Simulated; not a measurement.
Method: DFT PBE, scalar-relativistic, plane waves, PAW. Settings: cutoff 420 eV, Γ-centred meshes spaced at most about 0.3 Å⁻¹, and about 0.25 Å⁻¹ or finer for metals (2π included), Gaussian smearing. No spin polarisation.

Each guess is relaxed in cell and atoms at zero pressure, on a coarse mesh first where it starts far from rest and then on a converged one. The steps can't lower the symmetry of the start, but it can rise. Energies are static (0 K, no zero-point motion).

Two unrelaxed guesses for SiIr₃Ru:

A.

```
CELL_PARAMETERS angstrom
3.73779 0.00000 0.00000
0.00000 3.73779 0.00000
0.00000 0.00000 3.80140
ATOMIC_POSITIONS crystal
Si 0.00000 0.00000 0.46461
Ru 0.50000 0.50000 0.16357
Ir 0.50000 0.00000 0.77569
Ir 0.00000 0.50000 0.77569
Ir 0.00000 0.00000 0.11681
```

B.

```
CELL_PARAMETERS angstrom
3.93052 0.00000 0.00000
-1.96526 3.40393 0.00000
0.00000 0.00000 4.91143
ATOMIC_POSITIONS crystal
Si 0.00000 0.00000 0.50000
Ru 0.33333 0.66667 0.00000
Ir 0.66667 0.33333 0.74495
Ir 0.66667 0.33333 0.25505
Ir 0.33333 0.66667 0.50000
```

Problem. Do they relax into the same structure? If not, which is lower?

Solution. No. A ends lower, by 14 meV/atom. A: P4mm at 10.6 Å³/atom → P4mm at 16.7 Å³/atom; B: P-6m2 at 13.1 Å³/atom → P-6m2 at 15.5 Å³/atom. Counting Ir or Ru atoms around Si (for each partner element, those within 1.25 times its shortest distance or 1.15 times the sum of covalent radii, where it is the nearest in units of that sum or under 1.3; a plus sign parts groups by distance over the sum of covalent radii), the end of A has Si 5 and the end of B has Si 3+6. End of A. Conventional cell: a = 3.804 Å, c = 5.784 Å. Si has 1 Ir at 2.30 Å and 4 Ir at 2.48 Å; Ru is surrounded by 8 Ir at 2.63–2.69 Å; Ir on a site of symmetry 2mm has 2 Si at 2.48 Å, 2 Ru at 2.63 Å and 6 Ir at 2.69 Å; 1 more site not described. End of B. Conventional cell: a = 4.036 Å, c = 5.501 Å. Si is surrounded by 3 Ir at 2.33 Å and 6 Ir at 2.76 Å; Ru has 8 Ir at 2.66–2.75 Å; Ir on a site of symmetry 3m is surrounded by 1 Ir at 2.56 Å, 3 Ru at 2.66 Å, 3 Si at 2.76 Å, 3 Ir at 2.76 Å and 1 Ir at 2.94 Å; 1 more site not described.

Ends held by symmetry can be saddle points. Even the lowest of the cells shown lies +0.12 eV/atom against the elements. For metals, differences of a few meV/atom aren't resolved. These runs have no spin–orbit coupling, which can matter for Ir. Some structure types and database cells were kept out of the candidates from the start, so a known form may be missing.
